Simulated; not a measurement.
Method: DFT PBE, scalar-relativistic, plane waves, PAW. All cells share a 420 eV cutoff and Γ-centred k meshes spaced at most about 0.3 Å⁻¹ (about 0.25 or finer for metals, 2π included). No spin polarisation in the final relaxations.

All energies are static (0 K, no zero-point motion). All come from trial cells, and lower structures may exist.

Question: Which of these relaxed structures of TaTiSi4 is the lowest in energy?
A.

```xyz
6
Lattice="0.0000 4.1639 4.3177 2.4065 0.0000 4.3177 2.4065 4.1639 0.0000" Properties=species:S:1:pos:R:3 pbc="T T T"
Ti    3.6097    6.2458    6.4766
Ta    2.4065    4.1639    4.3177
Si    1.2032    0.7982    2.1589
Si    1.2032    3.3657    2.1589
Si    2.4065    1.3385    4.3177
Si    2.4065    6.9893    4.3177
```

B.

```xyz
6
Lattice="3.5918 0.0000 0.0000 0.0000 1.7791 6.8921 0.0000 -1.7791 6.8921" Properties=species:S:1:pos:R:3 pbc="T T T"
Ti    1.7959    0.0000    1.4394
Ta    0.0000    0.0000   12.3045
Si    1.7959    0.0000    6.1497
Si    0.0000    0.0000    7.7729
Si    1.7959    0.0000   10.2935
Si    0.0000    0.0000    3.3926
```

Answer: A. It has space group F222 (No. 22); the next, B, with space group Amm2 (No. 38), lies 99 meV/atom higher. Counting Si atoms around Ta and Ti (those within 1.25 times the shortest such distance or 1.15 times the sum of covalent radii; a plus sign parts nearer from farther groups), the lowest has Ta 10, Ti 10 and the next has Ta 8+2, Ti 10. The lowest holds Si–Si bonds in all directions (shortest 2.53 Å); the next holds Si–Si nets (shortest 2.42 Å).

These runs have no spin–orbit coupling, which can matter for Ta. Cells relaxed within their symmetry can be saddle points. Some candidate types were left out of the draw beforehand, so a known form may be missing.

Of two of the runs behind this (PBE cell relaxation; inputs of 6 atoms), the shorter took 4.3 min of wall time and the longer 5.7 min, on one thread of Arm Neoverse V2. Launch command: `dft run input.yaml --threads 1 --pin off --max-ram 2560MiB --backend cpu --events-out ev --progress --plain --runs-dir out`. The hosts were shared, so the times are rough. The program was a development build.
